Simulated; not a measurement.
**CsCl: a single-point run**

The task is a single-point run on CsCl. The structure is shown as the input types it. The cell is built on a prototype (rocksalt) and needn't be the phase found in nature.

Method: density functional or hybrid calculation with the settings of its input, plane waves (as first typed).

3 further runs of the same task are left out: 3 that didn't finish.

## Step 1: Starting point

Symmetry: Fm-3m, No. 225, cubic system. The conventional cell has a = 7.005 Å, b = 7.005 Å, c = 7.005 Å, α = 90.00°, β = 90.00°, γ = 90.00°. Around Cs (site symmetry m-3m) lie 6 Cl at 3.50 Å. Around Cl (site symmetry m-3m) lie 6 Cs at 3.50 Å.

As a file:

```cif
data_structure
_symmetry_space_group_name_H-M 'P 1'
_symmetry_Int_Tables_number 1
_cell_length_a 4.9530
_cell_length_b 4.9530
_cell_length_c 4.9530
_cell_angle_alpha 60.000
_cell_angle_beta 60.000
_cell_angle_gamma 60.000
_cell_volume 85.92
loop_
_atom_site_label
_atom_site_type_symbol
_atom_site_fract_x
_atom_site_fract_y
_atom_site_fract_z
_atom_site_occupancy
Cs1 Cs 0.00000 0.00000 0.00000 1
Cl1 Cl 0.50000 0.50000 0.50000 1
```

## Step 2: Input and run

Contents of input.yaml:

```yaml
crystal:
  lattice:
    - [0.0, 3.5022896371, 3.5022896371]
    - [3.5022896371, 0.0, 3.5022896371]
    - [3.5022896371, 3.5022896371, 0.0]
  atoms:
    - { symbol: Cs, position: [0.0, 0.0, 0.0] }
    - { symbol: Cl, position: [0.5, 0.5, 0.5] }
kpoints:
  mp_grid: { grid: [4, 4, 4] }
hamiltonian:
  xc: pbe
scf:
  occupations: { method: fixed }
  n_extra_bands: 4
  convergence: { dr2_threshold: 0.01 }
  max_iter: 81
output:
  forces: true
  stress: true
  eigenvalues: true
```

Started as:

```
> dft run input.yaml --threads 4 --pin off --max-ram 3686MiB --backend cpu --events-out ev --progress --plain --runs-dir out
```

Q: Will this input give a usable result? If not, why, and what should change?

The run converged and reported no error, with warnings (force scf threshold loose, stress scf threshold loose). Its log warns: «scf.convergence.dr2_threshold = 1e-2 eV is looser than this run's default, which is 1e-7 eV or tighter. The error in the forces grows as the threshold's square root ...»

The threshold asked is loose, but the program put off the close and ended at dr2 = 2.5e-10, so little accuracy was lost here.

The test: delete scf.convergence.dr2_threshold (the default then holds).

Time and hardware: of two timed runs behind this (inputs of 2 atoms), the shorter needed 0.43 s of wall time and the longer 0.48 s, on 4 threads (processor not recorded). For example: PBE single point, 0.43 s. The program was a development build.
